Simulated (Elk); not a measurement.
**Lu (fcc type) with the speed of light scaled**

```
CELL_PARAMETERS angstrom
0.00000 2.35194 2.35194
2.35194 0.00000 2.35194
2.35194 2.35194 0.00000
ATOMIC_POSITIONS crystal
Lu 0.00000 0.00000 0.00000
```

This is a prototype cell at a chosen volume, and whether it is the ground state is a separate question.

Computed with Elk 11.2.3 (with local patches); functional LDA, with spin–orbit coupling. Settings: a Γ-centred 14×14×14 k mesh, Fermi–Dirac smearing of 0.082 eV, R·Kmax = 7.5, lmax = 8, sphere radii Lu 2.60 bohr, no spin polarisation. Methods: all-electron APW+lo with Dirac cores.

Elk adds spin–orbit coupling in a second variation, which leaves splittings of heavy p states low (gaps of thallium halides came out 0.2 eV above those of Dirac's equation). Elk's basis wasn't converged run by run.

The speed of light is multiplied by the factor in the first column at a fixed cell: 100 is the non-relativistic limit, and factors under 1 make relativity stronger than in nature. Core levels are depths below the Fermi level (valence top where gapped); d and s states are counted within 12 eV under the Fermi level. The bcc partner has the same volume and radius and a 15×15×15 mesh; energies are extrapolated to zero smearing.

```csv
c/c0,"N(EF), interpolated DOS (states/eV/atom)",Lu 4s (eV),Lu 4p splitting (eV),centre of filled d (eV),filled s in the sphere (e),E(fcc) − E(bcc) (meV/atom),"sphere electrons − Z, Lu"
0.8,1.30,535.8,97.76,?,?,-124.7,-2.050
1,1.25,478.8,54.40,-1.09,?,-132.8,-2.022
100,1.26,404.2,0.00,-0.95,0.22,-137.2,-1.984
```

Q: Fill in "centre of filled d (eV)" for the row "0.8".

A: -1.20.

Q: What belongs in the row "1", column "filled s in the sphere (e)"?

A: 0.31.

Q: Fill in "filled s in the sphere (e)" for the row "0.8".

A: 0.39.

Q: One more run gave N(EF), interpolated DOS (states/eV/atom) = 1.25, Lu 4s (eV) = 406.7, Lu 4p splitting (eV) = 1.77, centre of filled d (eV) = -0.95, filled s in the sphere (e) = 0.22, E(fcc) − E(bcc) (meV/atom) = -137.7, sphere electrons − Z, Lu = -1.986. By which factor was the speed of light scaled?

A: 5. The s level of the table deepens steadily as c falls, which places it among the rows.

Q: How does the Lu 4p splitting scale with c?

A: From c/c0 = 0.8 to 1 it falls from 97.76 to 54.40 eV, a power of c^-2.63. First-order theory gives c^−2; the excess comes from higher orders in (Z/c)², which pull the p1/2 state in.

Timing: 8 timed runs behind this took 72 to 91 s of wall time each (median 84 s), on one thread of Arm Neoverse V2. Launch command: `OMP_NUM_THREADS=1 elk`. The hosts were shared with other jobs.
